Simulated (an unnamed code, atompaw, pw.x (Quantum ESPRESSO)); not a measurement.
Equation-of-state test of one PAW (atompaw) potential (sulfur)

* Element: sulfur (S)
* Generator: atompaw 4.2.0.5
* Type: PAW
* Functional: PBE
* Relativity: scalar-relativistic
* Frozen core: [Ne]
* Valence charge: 6
* Reference configuration: 3s2 3p4
* Partial waves: 3s (bound): rc 1.50 bohr; 3s channel at 2.55 Ry: rc 1.50 bohr; 3p (bound): rc 1.50 bohr; 3p channel at 1.05 Ry: rc 1.50 bohr; 3d channel at 0.05 Ry: rc 1.50 bohr
* Local potential: ultrasoft scheme with l = 3 at -0.5 Ry, radius 1.35 bohr
* Core correction: smooth core density matched at 1.25 bohr
* Augmentation charge: sinc compensation charge, radius 1.25 bohr; PAW radius 1.50 bohr; waves and projectors: custom rrkj vanderbiltortho

Atomic tests: cutoffs needed: 18 Ry and 35 Ry (the cutoffs (Ry, on a coarse ladder) from which the occupation-weighted sum of valence levels, in a spherical-Bessel basis at the reference potential, stays within 10 and 1 mRy of its value at 400 Ry); ghost test: no extra level below or beside the all-electron valence levels (s, p, d, f tested) (spherical-Bessel basis up to 400 Ry, 20 bohr box); lowest eigenvalue of the overlap operator: 0.45 (s channel).

Crystal test: bcc S in pw.x 7.5, no spin, 15³ k-points, Fermi–Dirac smearing 0.01 Ry, cutoffs 45/450 Ry. The lattice is a test structure that the element need not adopt, and mesh and smearing are coarse.

pw.x input:

```
&control
  calculation='scf', prefix='x', pseudo_dir='./', outdir='./tmp', tstress=.true., disk_io='none'
/
&system
  ibrav=0, nat=1, ntyp=1, ecutwfc=45, ecutrho=450, nbnd=10,
  occupations='smearing', smearing='fd', degauss=0.01
/
&electrons
  conv_thr=1e-09, mixing_beta=0.4, electron_maxstep=70
/
ATOMIC_SPECIES
S 1.0 S.UPF
CELL_PARAMETERS angstrom
  -1.57671351 1.57671351 1.57671351
  1.57671351 -1.57671351 1.57671351
  1.57671351 1.57671351 -1.57671351
ATOMIC_POSITIONS crystal
S 0.0000 0.0000 0.0000
K_POINTS automatic
15 15 15 0 0 0
```

```bash
pw.x < S.scf.in > S.scf.out
```

Problem. How does the run end?

Solution. It converges; the pressure is 0.87 GPa against 0.88 GPa from all-electron LAPW.  The log shows:

```
     number of electrons       =         6.00
     number of Kohn-Sham states=           10
     kinetic-energy cutoff     =      45.0000  Ry
     charge density cutoff     =     450.0000  Ry
     scf convergence threshold =      1.0E-09
     Exchange-correlation= SLA PW PBX PBC
     number of k points=   120  Fermi-Dirac smearing, width (Ry)=  0.0100
     negative rho (up, down):  2.297E-02 0.000E+00
     iteration #  1     ecut=    45.00 Ry     beta= 0.40
     negative rho (up, down):  2.285E-02 0.000E+00
     total energy              =     -66.21206575 Ry
     estimated scf accuracy    <       0.00088598 Ry
     iteration #  2     ecut=    45.00 Ry     beta= 0.40
     negative rho (up, down):  2.272E-02 0.000E+00
     total energy              =     -66.21213906 Ry
     estimated scf accuracy    <       0.00028307 Ry
     iteration #  3     ecut=    45.00 Ry     beta= 0.40
     negative rho (up, down):  2.272E-02 0.000E+00
     total energy              =     -66.21215663 Ry
     estimated scf accuracy    <       0.00000694 Ry
     iteration #  4     ecut=    45.00 Ry     beta= 0.40
     negative rho (up, down):  2.272E-02 0.000E+00
     total energy              =     -66.21215727 Ry
     estimated scf accuracy    <       0.00000001 Ry
     iteration #  5     ecut=    45.00 Ry     beta= 0.40
     negative rho (up, down):  2.271E-02 0.000E+00
     total energy              =     -66.21215728 Ry
     estimated scf accuracy    <          1.0E-09 Ry
     iteration #  6     ecut=    45.00 Ry     beta= 0.40
     negative rho (up, down):  2.271E-02 0.000E+00
     the Fermi energy is     9.3583 ev
!    total energy              =     -66.21215729 Ry
     estimated scf accuracy    <          7.9E-11 Ry
     smearing contrib. (-TS)   =      -0.00363778 Ry
     convergence has been achieved in   6 iterations
     negative rho (up, down):  2.271E-02 0.000E+00
          total   stress  (Ry/bohr**3)                   (kbar)     P=        8.67
     Message from routine punch:
     Nothing written, as per user request (disk_io='none')
```

Time and hardware: one of the runs behind this, made with atompaw, needed 1.2 s (wall time) on one thread of Intel Xeon Platinum 8488C. The command was `atompaw < S.input > S.log`. The machine was shared with other jobs.
